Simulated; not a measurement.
Computed with an electronic-structure code, DFT PBE, scalar-relativistic, plane waves, PAW. Settings: cutoff 420 eV, Γ-centred meshes spaced at most about 0.3 Å⁻¹, and about 0.25 Å⁻¹ or finer for metals (2π included), Gaussian smearing. No spin polarisation.

All energies are static (0 K, no zero-point motion).

Task: Order these relaxed structures of BeCd2Te3 by energy, lowest first, with the energy over the lowest of them.
A.

```
Be Cd Te
1.0
     5.05522    0.00000    0.00000
     0.00000    5.05522    0.00000
     0.00000    0.00000   10.19485
Be Cd Te
1 2 3
Direct
  0.00000 0.00000 0.00000
  0.00000 0.00000 0.76262
  0.00000 0.00000 0.23738
  0.00000 0.50000 0.00000
  0.50000 0.00000 0.00000
  0.00000 0.00000 0.50000
```

B.

```
Be Cd Te
1.0
     3.83268   -6.71634    0.00000
     3.83268    6.71634    0.00000
    -2.41669    0.00000    7.21604
Be Cd Te
2 4 6
Direct
  0.92185 0.07376 0.99604
  0.07376 0.92185 0.49604
  0.58283 0.41054 0.99922
  0.24470 0.76001 0.99972
  0.41054 0.58283 0.49922
  0.76001 0.24470 0.49972
  0.17001 0.03849 0.84537
  0.88598 0.34274 0.89228
  0.57503 0.74405 0.89238
  0.74405 0.57503 0.39237
  0.03849 0.17001 0.34537
  0.34274 0.88598 0.39228
```

Result: B (0 meV/atom), A (783 meV/atom). Forms: B Cc; A P4/mmm. Counting Te atoms around Be and Cd (those within 1.25 times the shortest such distance or 1.15 times the sum of covalent radii, 1.27 where that leaves under three; a plus sign parts nearer from farther groups): B has Be 4, Cd 4; A has Be 4, Cd 1+4. Both come from invented guesses. The lowest form computed isn't among them: it has Be and Cd ordered on wurtzite sites, space group Cmc2_1 (No. 36), 30.9 Å³/atom and lies 6 meV/atom below the best shown.

Spin–orbit coupling, which can matter for Te, is left out. Cells relaxed within their symmetry can be saddle points. Some structure types and database cells were kept out of the candidates from the start, so a known form may be missing.
